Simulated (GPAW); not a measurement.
The system is GaF.

```
CELL_PARAMETERS angstrom
0.00000 2.57696 2.57696
2.57696 0.00000 2.57696
2.57696 2.57696 0.00000
ATOMIC_POSITIONS crystal
Ga 0.25000 0.25000 0.25000
F 0.00000 0.00000 0.00000
```

The cell was built by a generator and needn't be a form met in nature.

```yaml
Program: GPAW 26.7.0
Task: relaxation of cell and atoms
Functional: BLYP
Potentials_or_basis: PAW data sets generated in the run's folder for this functional
Cutoff: 800 eV
Basis: pw
k_mesh: 9 × 9 × 9
Occupations: fermi-dirac, width 0.05 eV
Spin: no spin polarisation
```

At the start: pressure 16.1 GPa; volume 17.11 Å³/atom.

Question: How do energy, volume and symmetry change on relaxing?

Answer: Over 6 steps the energy falls by 267.8 meV/atom and the volume is 23.18 Å³/atom (+35.5 %); space group F-43m (No. 216, to 0.05 Å).

The path:
```tsv
step	energy change (eV)	largest force (eV/Å)	pressure (GPa)	volume (Å³)
1	0.0000	0.0000	16.06	34.23
2	-0.0891	0.0000	13.94	35.12
3	-0.2321	0.0000	10.39	36.87
4	-0.3777	0.0000	6.43	39.41
5	-0.4856	0.0000	2.87	42.62
6	-0.5356	0.0000	0.11	46.36
```

Final structure:
```
Ga F
1.0
     0.00000    2.85134    2.85134
     2.85134    0.00000    2.85134
     2.85134    2.85134    0.00000
Ga F
1 1
Direct
  0.25000 0.25000 0.25000
  0.00000 0.00000 0.00000
```

Caveat: the data sets keep Ga 3d, Li 1s and Be 1s frozen, and some such compounds lay over 1.5 % in volume off other programs; the real-space grid changes only in steps as the cell moves; the volume moved by over 15 % at a fixed basis, so the end points are rough.

Timing: the BLYP cell relaxation behind this (2 atoms in its input) took 74 s (wall time) on one thread of Arm Neoverse V2. The host was shared with other jobs, which can slow a run.
